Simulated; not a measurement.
# What a trial cell of PrTaF2 relaxes into

Theory: DFT PBE, scalar-relativistic, plane waves, PAW, and for the lanthanide a 4f-in-core norm-conserving potential. Cutoff 660 eV, Gaussian smearing, Γ-centred meshes. Cell and atoms relax first on a coarse mesh, the cell is then made exact in the group found at 0.06 to 0.08 Å, and last on a converged mesh; the steps can't lower the symmetry of their start. No spin polarisation.

A trial structure of PrTaF2 was built thus: random cell by space group and Wyckoff sites (P4/mmm, No. 123). Its size is a rough estimate.

```
CELL_PARAMETERS angstrom
3.51083 0.00000 0.00000
0.00000 3.51083 0.00000
0.00000 0.00000 5.63449
ATOMIC_POSITIONS crystal
Pr 0.00000 0.00000 0.00000
Ta 0.50000 0.50000 0.50000
F 0.50000 0.50000 0.08919
F 0.50000 0.50000 0.91081
```

The zero of energy is the elements' standard structures at the same level (F₂ as a molecule); no fitted shifts are applied.

Problem. Where does the relaxation end?

Solution. The symmetry stays P4/mmm (No. 123). The volume per atom shrinks by 3.2 %, from 17.4 to 16.8 Å³. The shortest distance goes from 1.01 Å (F–F) to 2.19 Å (Ta–F). The ratio c/a of the conventional cell changes by a factor of 1.32. Conventional cell: a = 3.165 Å, c = 6.712 Å. Pr is surrounded by 8 F at 2.53 Å, 4 Pr at 3.17 Å and 8 Ta at 4.03 Å; Ta has 2 F at 2.19 Å, 4 Ta at 3.17 Å, 8 F at 3.85 Å and 8 Pr at 4.03 Å; F is surrounded by 1 Ta at 2.19 Å, 1 F at 2.34 Å and 4 Pr at 2.53 Å.

```xyz
4
Lattice="3.1651 0.0000 0.0000 0.0000 3.1651 0.0000 0.0000 0.0000 6.7116" Properties=species:S:1:pos:R:3 pbc="T T T"
Pr    0.0000    0.0000    0.0000
Ta    1.5825    1.5825    3.3558
F     1.5825    1.5825    1.1700
F     1.5825    1.5825    5.5416
```

Problem. How does it come out in energy, and is it a metal?

Solution. The energy over the elements is −1.53 eV/atom. The gap on the 12×12×6 mesh of the 4-atom cell is 0 eV (a metal).

The last run used Gaussian smearing of 0.10 eV. Spin–orbit coupling, which can matter for Ta, is left out. Trial moments died out on the coarse mesh, so the last step has no spin; another magnetic start might hold. Symmetry constrained the relaxation, so the result can be a saddle point. Another cell of the same search, in Pc, lies 199 meV/atom lower, so this cell isn't the stable form at this level.

The lanthanide is trivalent by construction, without f bands, f moments or other valences. The reference runs of the other elements, and any phases without the lanthanide, used 420 eV, which shifts energies against them by under 10 meV/atom. The lanthanide's reference is the lowest of its hcp, dhcp and fcc cells.

Wall times, where recorded: PBE single point (2 runs, 4 atoms), 19 to 20 s each on one thread; PBE cell relaxation (3 runs, 4 to 8 atoms), 59 s to 3.8 min each on 1 to 4 threads. They ran on Intel Xeon Platinum 8259CL (Skylake/Cascade Lake). Launch command of the longest: `dft run input.yaml --threads 4 --pin off --max-ram 11264MiB --backend cpu --events-out ev --progress --plain --runs-dir out`. This isn't a like-for-like benchmark. The hosts were shared, and the program was a development build.
